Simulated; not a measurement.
All numbers below come from DFT PBE, scalar-relativistic, plane waves, PAW. Settings: cutoff 420 eV, Γ-centred meshes spaced at most about 0.3 Å⁻¹, and about 0.25 Å⁻¹ or finer for metals (2π included), Gaussian smearing. No spin polarisation.

Each guess is relaxed in cell and atoms at zero pressure, on a coarse mesh first where it starts far from rest and then on a converged one. The steps can't lower the symmetry of the start, but it can rise. Energies are static (0 K, no zero-point motion).

Two unrelaxed guesses for CdHg₂O₃:

A.

```cif
data_structure
_symmetry_space_group_name_H-M 'C2'
_symmetry_Int_Tables_number 5
_cell_length_a 6.4308
_cell_length_b 3.7128
_cell_length_c 8.8171
_cell_angle_alpha 90.000
_cell_angle_beta 90.000
_cell_angle_gamma 90.000
_cell_volume 210.52
loop_
_atom_site_label
_atom_site_type_symbol
_atom_site_symmetry_multiplicity
_atom_site_Wyckoff_symbol
_atom_site_fract_x
_atom_site_fract_y
_atom_site_fract_z
_atom_site_occupancy
Cd1 Cd 2 a 0.50000 0.73467 0.00000 1
Hg1 Hg 4 c 0.38266 0.38266 0.66667 1
O1 O 4 c 0.22246 0.22246 0.16667 1
O2 O 2 b 0.50000 0.05507 0.50000 1
```

B.

```cif
data_structure
_symmetry_space_group_name_H-M 'I4/mmm'
_symmetry_Int_Tables_number 139
_cell_length_a 3.6747
_cell_length_b 3.6747
_cell_length_c 15.5903
_cell_angle_alpha 90.000
_cell_angle_beta 90.000
_cell_angle_gamma 90.000
_cell_volume 210.52
loop_
_atom_site_label
_atom_site_type_symbol
_atom_site_symmetry_multiplicity
_atom_site_Wyckoff_symbol
_atom_site_fract_x
_atom_site_fract_y
_atom_site_fract_z
_atom_site_occupancy
Cd1 Cd 2 b 0.50000 0.50000 0.00000 1
Hg1 Hg 4 e 0.50000 0.50000 0.33333 1
O1 O 2 a 0.00000 0.00000 0.00000 1
O2 O 4 e 0.50000 0.50000 0.16667 1
```

Question: Where do they end, and which end is lower?

Answer: A ends lower, by 133 meV/atom. A: C2 at 17.5 Å³/atom → C2 at 16.9 Å³/atom; B: I4/mmm at 17.5 Å³/atom → I4/mmm at 14.5 Å³/atom. Counting O atoms around Cd and Hg (those within 1.25 times the shortest such distance or 1.15 times the sum of covalent radii; the shortest distance is added where it is long for a bond), the end of A has Cd 6, Hg 2 and the end of B has Cd 6, Hg 6 from 2.4 Å. End of A. Conventional cell: a = 6.176 Å, b = 3.587 Å, c = 9.336 Å, β = 102.0°. Cd has 6 O at 2.32–2.45 Å; Hg has 2 O at 2.02–2.03 Å; around O on a site of symmetry 1 lie 1 Hg at 2.02 Å and 3 Cd at 2.32–2.45 Å; 1 more site not described. End of B. Conventional cell: a = 3.410 Å, c = 14.964 Å. Cd is surrounded by 6 O at 2.41–2.42 Å; Hg has 6 O at 2.41–2.58 Å; O on a site of symmetry 4mm has 4 Hg at 2.41 Å, 1 Cd at 2.42 Å and 1 Hg at 2.58 Å; 1 more site not described.

Ends held by symmetry can be saddle points. Spin–orbit coupling, which can matter for Hg, is left out.
